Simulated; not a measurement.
Polymorphs of Ta4Ga

All numbers below come from an electronic-structure code, DFT PBE, scalar-relativistic, plane waves, PAW. Settings: cutoff 420 eV, Γ-centred meshes spaced at most about 0.3 Å⁻¹, and about 0.25 Å⁻¹ or finer for metals (2π included), Gaussian smearing. No spin polarisation.

The zero of energy is the elements' standard structures at the same level; no fitted shifts are applied.

All energies are static (0 K, no zero-point motion). The comparison covers the computed candidates alone. Spin–orbit coupling, which can matter for Ta, is left out.

Invented guesses were relaxed alike, and ends that match in structure were merged. ΔE counts from the first row. Coordination counts all near atoms (those within 1.25 times the shortest distance at each site; a plus sign parts nearer from farther groups; a slash parts the counts of unlike sites). The ends were matched against large subsets of the Crystallography Open Database and the Materials Project, so a missing match doesn't prove that a structure is unreported.

```tsv
#	reached from	type and space group	atoms	Å³/atom	coordination	ΔE (meV/atom)	gap on mesh (eV)	in databases
1	close-packed layers stacked ABCBC	P-3m1 (No. 164)	5	18.1	Ta 12, Ga 12	0	0.00	no match
2	FeCl4 type (Cmmm)	Cmmm (No. 65)	5	19.6	Ta 6/6+1, Ga 6	328	0.00	no match
3	MnGa4 type (Im-3m)	Im-3m (No. 229)	5	20.7	Ta 2+6, Ga 8	843	0.00	no match
4	random cell	P6/mmm (No. 191)	5	30.0	Ta 1+7/3+6, Ga 2	1070	0.00	no match
```

The lowest: Space group P-3m1 (No. 164), trigonal, a = 2.920 Å, c = 12.269 Å. Ta on its first site has 3 Ga at 2.86 Å and 9 Ta at 2.92–3.06 Å; around Ta on its second site lie 12 Ta at 2.92–3.07 Å; Ga is surrounded by 6 Ta at 2.86 Å and 6 Ga at 2.92 Å. Its energy over the elements is +0.14 eV/atom. A positive value: parting into the elements would lower its energy. An observed structure of this formula, if there is one, may be missing.

Space group P-3m1 (No. 164). a = 2.920 Å, b = 2.920 Å, c = 12.269 Å, α = 90.00°, β = 90.00°, γ = 120.00°
| atom | site | symmetry | x | y | z |
| --- | --- | --- | --- | --- | --- |
| Ta | 2d | 3m. | 0.3333 | 0.6667 | 0.1878 |
| Ta | 2d | 3m. | 0.6667 | 0.3333 | 0.3956 |
| Ga | 1a | -3m. | 0.0000 | 0.0000 | 0.0000 |

The second: Space group Cmmm (No. 65), orthorhombic, a = 6.853 Å, b = 8.089 Å, c = 3.533 Å. Around Ta on a site of symmetry m2m lie 1 Ga at 2.54 Å, 4 Ta at 2.80 Å, 1 Ta at 3.00 Å and 8 Ta at 3.53–3.61 Å; Ta on a site of symmetry 2mm is surrounded by 2 Ga at 2.56 Å, 4 Ta at 2.80 Å, 1 Ta at 3.13 Å and 7 Ta at 3.53–3.72 Å; Ga is surrounded by 6 Ta at 2.54–2.56 Å. Counting all near atoms, the first has Ta 12, Ga 12 and the second has Ta 6/6+1, Ga 6. Cells relaxed within their symmetry can be saddle points.

```
Ta Ga
1.0
     3.42635   -4.04451    0.00000
     3.42635    4.04451    0.00000
     0.00000    0.00000    3.53258
Ta Ga
4 1
Direct
  0.81453 0.18548 0.50000
  0.22864 0.22864 0.00000
  0.77136 0.77136 0.00000
  0.18548 0.81453 0.50000
  0.50000 0.50000 0.50000
```

Some structure types and database cells were kept out of the candidates from the start, so a known form may be missing.
